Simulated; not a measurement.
# LaP (rocksalt): zero-pressure volume and bulk modulus with r²SCAN + rVV10

One table from this session's results is given with a row withheld; the runs are named, their logs left out.

Program: an electronic-structure code. Level of theory: DFT r²SCAN + rVV10, scalar-relativistic, plane waves, PAW. These are calculated values, not measurements.

### Starting point

It takes space group Fm-3m (No. 225, cubic). Conventional cell: a = 6.025 Å, b = 6.025 Å, c = 6.025 Å, α = 90.00°, β = 90.00°, γ = 90.00°. La (site symmetry m-3m) is surrounded by 6 P at 3.01 Å. P (site symmetry m-3m) has 6 La at 3.01 Å as nearest neighbours.

Coordinates:

```
CELL_PARAMETERS angstrom
0.00000 3.01250 3.01250
3.01250 0.00000 3.01250
3.01250 3.01250 0.00000
ATOMIC_POSITIONS crystal
La 0.50000 0.50000 0.50000
P 0.00000 0.00000 0.00000
```

At PBE, an earlier run found 1.07 GPa for this cell of 27.339 Å³/atom (8×8×8 mesh), a metal on this mesh.

The first run:

input.yaml reads:

```yaml
crystal:
  lattice:
    - [0.0, 3.0124996987, 3.0124996987]
    - [3.0124996987, 0.0, 3.0124996987]
    - [3.0124996987, 3.0124996987, 0.0]
  atoms:
    - { symbol: La, position: [0.5, 0.5, 0.5] }
    - { symbol: P, position: [0.0, 0.0, 0.0] }
basis:
  ecutwfc: 500
  ecutrho_ratio: 4
kpoints:
  mp_grid: { grid: [8, 8, 8] }
hamiltonian:
  xc: r2scan
  dispersion: rvv10
scf:
  occupations: { method: gaussian, width: 0.05 }
output:
  forces: true
  stress: true
  eigenvalues: true
```

Run with:

```sh
$ dft run input.yaml --threads 4 --pin off --max-ram 6144MiB --backend cpu --events-out ev --progress --plain --runs-dir out
```

Steps of the session up to this table: At the given cell; Stepping to 27.529 Å³/atom; Stepping to 27.700 Å³/atom; Volume × 0.98 of the new zero; Volume × 1.02 of the new zero; Volume × 0.96 of the new zero; Volume × 1.04 of the new zero.

One of the session's tables, all rows but one given; the rest of the session is left out.

It belongs to the step «Energy and pressure against volume». 

| volume (Å³/atom) | energy (meV/atom) | pressure (GPa) |
| --- | --- | --- |
| 26.592 | 11.42 | 3.42 |
| 27.146 | 2.78 | 1.62 |
| 27.700 | 0.00 | 0.00 |
| 28.254 | ? | ? |
| 28.808 | 10.04 | -2.83 |

**Question.** Estimate the row for volume (Å³/atom) = 28.254.

Worked estimate for «energy (meV/atom)». A straight line through the neighbours (27.700, 0.00) and (28.808, 10.04) gives 0.00 + (10.04 − 0.00) × (28.254 − 27.700) / (28.808 − 27.700) = 5.02; a parabola fitted to 3 rows on both sides gives 2.42.

**Answer.** energy (meV/atom): 2.57; pressure (GPa): -1.48. In «energy (meV/atom)» the line misses by +2.45 and the parabola by -0.15.

Run times: 8 of the runs behind this (inputs of 2 atoms) took 0.51 to 2 s of wall time each (median 1.8 s), on 4 threads of Arm Neoverse V1. Among them: PBE single point, 0.51 s. The hosts were shared, so the times are rough. The program was a development build.
